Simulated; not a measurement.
All cells below were computed with r2SCAN (plane-wave PAW, no spin polarisation, atoms fixed as given).

**Question.** Rank them by the largest positive Bader charge, smallest first.
A.
Y2InGe2 (500 eV, 5×5×8 mesh on the cell that ran, as a rule the primitive one, fermi-dirac 0.1 eV)
Space group P4/mbm (No. 127). a = 7.334 Å, b = 7.334 Å, c = 4.384 Å, α = 90.00°, β = 90.00°, γ = 90.00°
| atom | site | symmetry | x | y | z |
| --- | --- | --- | --- | --- | --- |
| Y | 4h | m.2m | 0.1748 | 0.6748 | 0.5000 |
| In | 2a | 4/m.. | 0.0000 | 0.0000 | 0.0000 |
| Ge | 4g | m.2m | 0.3770 | 0.8770 | 0.0000 |
B.
NaCd4Te3 (500 eV, 8×8×8 mesh on the cell that ran, as a rule the primitive one, fermi-dirac 0.1 eV)
```cif
data_structure
_symmetry_space_group_name_H-M 'R-3m:H'
_symmetry_Int_Tables_number 166
_cell_length_a 4.7626
_cell_length_b 4.7626
_cell_length_c 36.0098
_cell_angle_alpha 90.000
_cell_angle_beta 90.000
_cell_angle_gamma 120.000
_cell_volume 707.36
loop_
_atom_site_label
_atom_site_type_symbol
_atom_site_symmetry_multiplicity
_atom_site_Wyckoff_symbol
_atom_site_fract_x
_atom_site_fract_y
_atom_site_fract_z
_atom_site_occupancy
Na1 Na 3 b 0.66667 0.33333 0.83333 1
Cd1 Cd 6 c 0.33333 0.66667 0.76235 1
Cd2 Cd 6 c 0.33333 0.66667 0.96575 1
Te1 Te 6 c 0.33333 0.66667 0.88720 1
Te2 Te 3 a 0.00000 0.00000 0.00000 1
```
C.
PdSI (500 eV, 9×9×4 mesh on the cell that ran, as a rule the primitive one, fermi-dirac 0.1 eV)
Space group Cmc2_1 (No. 36). a = 4.629 Å, b = 7.547 Å, c = 9.086 Å, α = 90.00°, β = 90.00°, γ = 90.00°
| atom | site | symmetry | x | y | z |
| --- | --- | --- | --- | --- | --- |
| Pd | 4a | m.. | 0.5000 | 0.9328 | 0.2486 |
| I | 4a | m.. | 0.5000 | 0.4950 | 0.5000 |
| S | 4a | m.. | 0.5000 | 0.2859 | 0.2484 |

**Answer.** C (+0.31 e), B (+0.83 e), A (+1.58 e).

Origins: NaCd4Te3, a known structure type with other elements, at an estimated volume; Y2InGe2, a known structure type with other elements, at an estimated volume; PdSI, a known structure type with other elements, at an estimated volume. Caveats for one or more cells: odd electron count without spin polarisation, so a magnetic state may lie lower; many states at the Fermi level without spin polarisation, so a magnetic state may lie lower.

Run times: 3 timed runs behind this (inputs of 6 to 10 atoms) needed 2.6 to 3.3 min of wall time each, on one thread (processor not recorded). The program was a development build.
